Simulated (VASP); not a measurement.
# Si: relaxation on RPA forces

Si, C2/m (no. 12), 2 atoms in the cell. PBE, RPA forces; PAW potentials Si_GW (PBE set).

## Input

INCAR.step1:
```
SYSTEM = Si
  ISMEAR = 0
  SIGMA = 0.05
  EDIFF = 1E-8
  PREC = Accurate
  LASPH = .True.
  LREAL = .False.
  LCHARG = .False.
  ENCUT = 250
  GGA = PE
  LWAVE = .True.
  ALGO = Normal
  ISYM = 0
```

INCAR.step2:
```
SYSTEM = Si
  ISMEAR = 0
  SIGMA = 0.05
  EDIFF = 1E-8
  PREC = Accurate
  LASPH = .True.
  LREAL = .False.
  LCHARG = .False.
  ENCUT = 250
  GGA = PE
  ALGO = RPAR
  LRPAFORCE = .True.
  LFOCKSTD = .True.
  NOMEGA = 8
  ISIF = 0
  PRECFOCK = Normal
  LWAVE = .False.
  MAXMEM = 3500
  ISYM = 0
  IBRION = 1
  NSW = 8
  EDIFFG = -0.02
  POTIM = 0.3
```

KPOINTS:
```
k-points
0
Gamma
  2 2 2
```

POSCAR:
```
Si
1.0
    0.0000000000      2.7218511865      2.7218511865
    2.7218511865      0.0000000000      2.7218511865
    2.7218511865      2.7218511865      0.0000000000
Si
2
Direct
    0.4862000000      0.5376000000      0.4665300000
    0.7340580000      0.7975220000      0.7264510000
```

Commands (each step's output is kept before the next begins):
```
cat potpaw_PBE.64/Si_GW/POTCAR > POTCAR
cp INCAR.step1 INCAR
mpirun -np 4 vasp_std > vasp.out
cp INCAR.step2 INCAR
mpirun -np 4 vasp_std > vasp.out
```

## Result

Largest RPA force by step (eV/Å):

| Step | Force |
|---|---|
| 1 | 1.02 |
| 2 | 0.158 |
| 3 | 0.009 |

VASP 6.6.1 took 341 s on 4 cores (AMD EPYC 7R13 (Zen 3)), a shared host.
